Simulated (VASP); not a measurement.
# PbTe: surface energy

PbTe, slab, 10 atoms in the cell. PBE; PAW potentials Pb_d, Te (PBE set).

Crystal: TePb, Fm-3m; Vacuum (Å): 12; k-point spacing in the plane (1/Å): 0.35; Face: (1 0 0); Atomic planes: 5; Free planes on each face: all; Starting cell: bulk cell relaxed first with the same functional.

## Input

INCAR.step1:
```
SYSTEM = TePb
  PREC = Accurate
  ENCUT = 360
  EDIFF = 1E-7
  ISMEAR = 0
  SIGMA = 0.05
  LREAL = .False.
  LASPH = .True.
  ALGO = Normal
  NELM = 120
  LWAVE = .False.
  LCHARG = .False.
  GGA = PE
  KPAR = 4
```

INCAR.step3, as INCAR.step1 but for:
```
+ LVHAR = .True.
+ LVACPOTAV = .True.
+ LDIPOL = .True.
+ IDIPOL = 3
+ DIPOL = 0.5 0.5 0.5
+ IBRION = 2
+ NSW = 80
+ EDIFFG = -0.005
+ ISIF = 2
```

KPOINTS.step1:
```
Automatic mesh
0
Gamma
  4 4 16
  0 0 0
```

KPOINTS.step2:
```
Automatic mesh
0
Gamma
  4 4 1
  0 0 0
```

POSCAR.step1:
```
TePb
1.0
    4.6376692143      0.0000000000      0.0000000000
    0.0000000000      4.6376692143      0.0000000000
    2.3188346072      2.3188346072      3.2793273504
Pb Te
1 1
Direct
    0.0000000000      0.0000000000      0.0000000000
    0.5000000000      0.5000000000      0.0000000000
```

POSCAR.step2:
```
TePb
1.0
    4.6376692143      0.0000000000      0.0000000000
    0.0000000000      4.6376692143      0.0000000000
    0.0000000000      0.0000000000     25.1173094039
Pb Te
5 5
Direct
    0.2500000000      0.2500000000      0.2388790895
    0.7500000000      0.7500000000      0.3694395448
    0.2500000000      0.2500000000      0.5000000000
    0.7500000000      0.7500000000      0.6305604552
    0.2500000000      0.2500000000      0.7611209105
    0.7500000000      0.7500000000      0.2388790895
    0.2500000000      0.2500000000      0.3694395448
    0.7500000000      0.7500000000      0.5000000000
    0.2500000000      0.2500000000      0.6305604552
    0.7500000000      0.7500000000      0.7611209105
```

Commands (each step's output is kept before the next begins):
```
cat potpaw_PBE.64/Pb_d/POTCAR potpaw_PBE.64/Te/POTCAR > POTCAR
cp INCAR.step1 INCAR
cp KPOINTS.step1 KPOINTS
cp POSCAR.step1 POSCAR
mpirun -np 4 vasp_std > vasp.out
rm WAVECAR CHG
cp KPOINTS.step2 KPOINTS
cp POSCAR.step2 POSCAR
mpirun -np 4 vasp_std > vasp.out
rm WAVECAR CHG
cp INCAR.step3 INCAR
mpirun -np 4 vasp_std > vasp.out
```

## Result

- Surface energy (J/m²): 0.17
- Surface energy, atoms not relaxed (J/m²): 0.22

Ionisation potential: 4.64 eV on both faces.

Electron affinity: 3.75 eV on both faces.

Spacings from the top against the bulk: -4.8 %, +1.9 %.

Limits: The face is cut as in the bulk; no reconstruction is tried; spin-orbit coupling, left out here, moves the band edges of Pb compounds by some tenths of an eV; band edges are those on the mesh, and even and odd meshes hold different points.

VASP 6.6.1 took 613 s on 4 cores (AMD EPYC 9R45 (Zen 5)), a shared host.
